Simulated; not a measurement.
Method: DFT PBE, scalar-relativistic, plane waves, PAW. Settings: cutoff 420 eV, Γ-centred meshes spaced at most about 0.3 Å⁻¹, and about 0.25 Å⁻¹ or finer for metals (2π included), Gaussian smearing. No spin polarisation in the final relaxations.

All energies are static (0 K, no zero-point motion). All come from trial cells, and lower structures may exist.

Task: Order these relaxed structures of Zn3GeN by energy, lowest first, with the energy over the lowest of them.
A.

```xyz
5
Lattice="3.6763 0.0000 0.0000 0.0000 3.6763 0.0000 0.0000 0.0000 5.8988" Properties=species:S:1:pos:R:3 pbc="T T T"
Zn    0.0000    1.8382    2.9271
Zn    1.8382    1.8382    5.8057
Zn    1.8382    0.0000    2.9271
Ge    0.0000    0.0000    0.8606
N     1.8382    1.8382    3.8347
```

B.

```xyz
5
Lattice="4.1894 0.0000 0.0000 0.0000 4.1894 0.0000 0.0000 0.0000 4.1894" Properties=species:S:1:pos:R:3 pbc="T T T"
Zn    2.0947    2.0947    0.0000
Zn    2.0947    0.0000    2.0947
Zn    0.0000    2.0947    2.0947
Ge    0.0000    0.0000    0.0000
N     2.0947    2.0947    2.0947
```

C.

```xyz
5
Lattice="3.9291 0.0000 0.0000 -1.9645 3.4027 0.0000 0.0000 0.0000 6.0173" Properties=species:S:1:pos:R:3 pbc="T T T"
Zn    1.9645    1.1342    4.8447
Zn    1.9645    1.1342    1.1726
Zn    0.0000    2.2685    3.0086
Ge    0.0000    0.0000    3.0086
N     0.0000    2.2685    0.0000
```

D.

```xyz
5
Lattice="5.2621 0.0000 0.0000 -2.6310 4.5571 0.0000 0.0000 0.0000 3.8032" Properties=species:S:1:pos:R:3 pbc="T T T"
Zn    2.6310    0.0000    1.9016
Zn   -1.3155    2.2785    1.9016
Zn    1.3155    2.2785    1.9016
Ge    0.0000    0.0000    1.9016
N     0.0000    0.0000    0.0000
```

Result: A (0 meV/atom), B (206 meV/atom), D (463 meV/atom), C (661 meV/atom). Forms: A P4mm; B antiperovskite type, Pm-3m; D P6/mmm; C P-6m2. Even the lowest lies +0.20 eV/atom against the elements.

Cells relaxed within their symmetry can be saddle points. Some types were kept out of the candidates beforehand, so the set may lack a known form.

Timing: 4 of the runs behind this (PBE cell relaxation; inputs of 5 atoms) took 42 to 90 s of wall time each, on one thread of Intel Xeon at 2.7 GHz. Launch command: `dft run input.yaml --threads 1 --pin off --max-ram 2560MiB --backend cpu --events-out ev --progress --plain --runs-dir out`. The hosts were shared, and the program was a development build.
